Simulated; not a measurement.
Structures of Y₃Hf: which is lowest?

Plane-wave DFT with scalar-relativistic PAW potentials, cutoff 420 eV, Γ-centred meshes chosen by cell and gap, Gaussian smearing with energies taken to zero width. Every cell was relaxed (cell and atoms) in a run of its own, within the symmetry of its start. Functional: PBE.

Relaxed structures (starts from databases or built by putting these elements on another compound's sites):
A. Pm-3n, 8 atoms in the computed cell, a = 6.230 Å; sites (symmetry × multiplicity) Y -4m.2 × 6, Hf m-3. × 2; start: built
B. Fm-3m, 4 atoms in the computed cell, a = 7.780 Å; sites (symmetry × multiplicity) Y -43m × 8 + m-3m × 4, Hf m-3m × 4; start: built

Question: Rank them by energy. Could pressure change the order?

Answer:
```tsv
structure	group	E − E(lowest) (meV/atom)	V (Å³/atom)	gap on mesh (eV)
B	Fm-3m	0.0	29.44	0.00
A	Pm-3n	103	30.22	0.00
```

B is lowest, 103 meV/atom under A. The lowest is also the densest of these, so pressure wouldn't bring one of the others in at first order. Other structures may lie lower than all of these, and vibrations aren't counted.

Spin-orbit coupling is left out, which matters for the bands of heavy elements.

Of two timed runs behind this (PBE cell relaxation; inputs of 4 to 8 atoms), the shorter took 42 s of wall time and the longer 69 s, on one thread of Arm Neoverse V2. Launch command: `dft run input.yaml --threads 1 --pin off --max-ram 2560MiB --backend cpu --events-out ev --progress --plain --runs-dir out`. The hosts were shared, and the program was a development build.
